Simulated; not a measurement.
## Na$_{3}$Hg$_{2}$: settings compared

The input file (plane waves):

```yaml
crystal:
  lattice:
    - [1.243731, 5.461371, 5.110961]
    - [1.243731, -5.461371, 5.110961]
    - [5.716299, 0.0, -5.110961]
  atoms:
    - { symbol: Hg, position: [0.4302, 0.0404, 0.1253] }
    - { symbol: Hg, position: [0.9596, 0.5698, 0.3747] }
    - { symbol: Hg, position: [0.5698, 0.9596, 0.8747] }
    - { symbol: Hg, position: [0.0404, 0.4302, 0.6253] }
    - { symbol: Na, position: [0.5, 0.5, 0.5] }
    - { symbol: Na, position: [0.5, 0.5, 0.0] }
    - { symbol: Na, position: [0.7404, 0.9568, 0.5034] }
    - { symbol: Na, position: [0.0432, 0.2596, 0.9966] }
    - { symbol: Na, position: [0.2596, 0.0432, 0.4966] }
    - { symbol: Na, position: [0.9568, 0.7404, 0.0034] }
  symmetry: { tolerance: 0.0003 }
kpoints:
  mp_grid: { grid: [3, 3, 3], shift: [0, 0, 0] }
magnetization:
  spin_polarized: false
scf:
  occupations: { method: fermi_dirac }
hamiltonian:
  pseudopotentials: { kind: paw }
  xc: pbe
basis:
  ecutwfc: 420
output:
  forces: true
  stress: true
  eigenvalues: true
```

Run with:

```bash
dft run input.yaml --threads 1 --pin off --max-ram 2560MiB --backend cpu --events-out ev --progress --plain --runs-dir out
```

Origin of the cell: a known structure type with other elements, at an estimated volume, so it need not be a known compound.

The smearing width isn't typed, so it takes its default of 0.1 eV.

Output of this run (shortened):

```
SCF iter   1: F=—  HF=-64171.796039 eV  Δρ=1.71e-3  dr2=5.35e-2  defer=6
SCF iter   2: F=—  HF=-64171.785509 eV  Δρ=1.01e-3  dr2=5.21e-3  defer=7
SCF iter   3: F=—  HF=-64171.786652 eV  Δρ=8.77e-4  dr2=5.80e-3  defer=7
SCF iter   4: F=—  HF=-64171.785101 eV  Δρ=1.67e-4  dr2=1.56e-4  defer=7
SCF iter   5: F=—  HF=-64171.785064 eV  Δρ=4.17e-5  dr2=6.26e-6  defer=7
SCF iter   6: F=—  HF=-64171.785377 eV  Δρ=1.76e-5  dr2=1.32e-6  defer=7
SCF iter   7: F=—  HF=-64171.785377 eV  Δρ=5.32e-6  dr2=1.22e-7  defer=7
SCF iter   8: F=-64171.785377 eV  HF=-64171.785377 eV  Δρ=1.82e-6  dr2=1.98e-8
SCF 1 converged in 8 iterations: F = -64171.785377 eV  dr2 = 1.98e-8
SCF converged after 8 iterations
Free energy (F): -64171.785377 eV
Harris-Foulkes:  -64171.785377 eV  (|F-HF|=3.71e-9)
Internal energy: -64171.653349 eV  (E = F + TS)
E sigma→0 (E₀):  -64171.719363 eV
Entropy (-TS):   -0.132028 eV (-13.203 meV/atom)
Fermi energy:    4.009766 eV
--- Per-component energies (eV) ---
  E_band       = -3771.606278
  E_kinetic    = 3141.099152
  E_local      = -24979.551774  (includes V_loc(G=0)·N_el)
  E_nonlocal   = 975.975570
  E_hartree    = 10224.017725
  E_xc         = -1112.869290
  E_vxc        = -1345.772858  (∫ρ·V_xc dr)
  E_paw        = -41358.432519  (= ΣΔE_a)
  E_vpaw       = -2011.403872  (= ΣTr[D̂ρ^β])
  E_aug_tail   = 0.003518  (compensation charges beyond the density's cutoff)
  E_ewald      = -11061.895730
  E_smearing   = -0.132028  (= −TS)
  Σ components = -64171.785377   (vs F -64171.785377, Δ=0.00e0)
--- Forces (eV/Å), atoms counted from 1 ---
  atom   1  Hg     2.362659    -2.160678    -2.760107
  atom   2  Hg    -2.362659    -2.160678     2.760107
  atom   3  Hg    -2.362659     2.160678     2.760107
[… 2 lines left out …]
  atom   6  Na     0.000000     0.000000     0.000000
  atom   7  Na    -0.065477     0.017438     0.058777
  atom   8  Na     0.065477     0.017438    -0.058777
  atom   9  Na     0.065477    -0.017438    -0.058777
  atom  10  Na    -0.065477    -0.017438     0.058777
  max |Σ_I F_I| component: 4.44e-16 eV/Å
--- Stress (GPa, compression-positive) ---
        1.013575       0.000000      -2.937701
        0.000000      -0.073551      -0.000000
       -2.937701      -0.000000       1.548360
  P = ⅓ Tr σ = 0.8295 GPa (8.295 kbar)
```

The same input was run again with these changes:

1. `scf.occupations.method` fermi_dirac → methfessel_paxton; `scf.occupations.width` default → 0.1
2. `scf.convergence.dr2_threshold` default → 1.0e-06
3. `scf.lower_state_search` default → standard; `scf.occupations.method` fermi_dirac → methfessel_paxton; `scf.occupations.width` default → 0.01; `basis.xc_grid` default → 3
4. `magnetization` { spin_polarized: false } → default; `crystal.atoms[0].spin` default → 2.0; `scf.max_iter` default → 80; typed moments: Hg1 2

| run | end | SCF iterations | P (GPa) | max force component (eV/Å) | gap on mesh (eV) | moment (μB) | ΔE(σ→0) (meV/atom) |
| --- | --- | --- | --- | --- | --- | --- | --- |
| base | converged | 8 | 0.83 | 2.760 | none | – | 0 |
| 1 | converged | 7 | 0.80 | 2.757 | none | – | -0.36 |
| 2 | converged | 7 | 0.83 | 2.760 | none | – | 0.00 |
| 3 | converged | 8 | 0.79 | 2.756 | none | – | -0.58 |
| 4 | input refused | 0 | – | – | – | – | – |

Energies are compared only where functional, datasets, charge and starting cell are the same.

Caveats of the base run: no spin-orbit coupling, though heavy elements are present; the k mesh is coarse if the cell is a metal.

Run 2: the SCF threshold is loose for forces.

The base run ran for 9.8 s on 1 thread of Intel(R) Xeon(R) 6975P-C (Granite Rapids), with other jobs on the host, peak memory 0.81 GiB, from the program's own first density.
